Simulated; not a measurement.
**Relaxing rubidium (A15)**

Computed with an electronic-structure code, DFT, RPBE, plane waves (420 eV) with PAW, scalar-relativistic. (PAW data from PBE, frozen cores regenerated.)

k-point mesh 3×3×3, Fermi-Dirac smearing 0.1 eV, no spin polarisation. Cell and atoms relax.

Starting structure:

```yaml
crystal:
  lattice:
    - [8.8656348752, 0.0, 0.0]
    - [0.0, 8.8656348752, 0.0]
    - [0.0, 0.0, 8.8656348752]
  atoms:
    - { symbol: Rb, position: [0.0, 0.0, 0.0] }
    - { symbol: Rb, position: [0.5, 0.5, 0.5] }
    - { symbol: Rb, position: [0.25, 0.0, 0.5] }
    - { symbol: Rb, position: [0.75, 0.0, 0.5] }
    - { symbol: Rb, position: [0.5, 0.25, 0.0] }
    - { symbol: Rb, position: [0.5, 0.75, 0.0] }
    - { symbol: Rb, position: [0.0, 0.5, 0.25] }
    - { symbol: Rb, position: [0.0, 0.5, 0.75] }
hamiltonian:
  xc: rpbe
  pseudopotentials:
    kind: paw
    paw:
      Rb: "pseudopotentials/Rb.paw"
basis:
  ecutwfc: 420
  fft_grid_basis: typed
kpoints:
  mp_grid: { grid: [3, 3, 3], shift: [0, 0, 0] }
magnetization:
  spin_polarized: false
scf:
  occupations: { method: fermi_dirac, width: 0.1 }
relax:
  max_steps: 60
  f_tol: 0.01
  cell: {}
```

Task: The pressure at the start is 0.5 GPa. By how much does the volume change?

Result: From 87.10 to 101.95 Å³ per atom, 17.0 %. The final cell has a = 9.343 Å.

Task: How much energy does the relaxation gain?

Result: 20.3 meV per atom.

The RPBE relaxation behind this (8 atoms in its input) took 11 s (wall time) on 4 threads of Arm Neoverse V1, with a peak memory of 1 GiB. The command was `dft run input.yaml --threads 4 --pin off --max-ram 8192MiB --backend cpu --events-out ev --progress --plain --runs-dir out`. The host was shared with other jobs. The program was a development build.
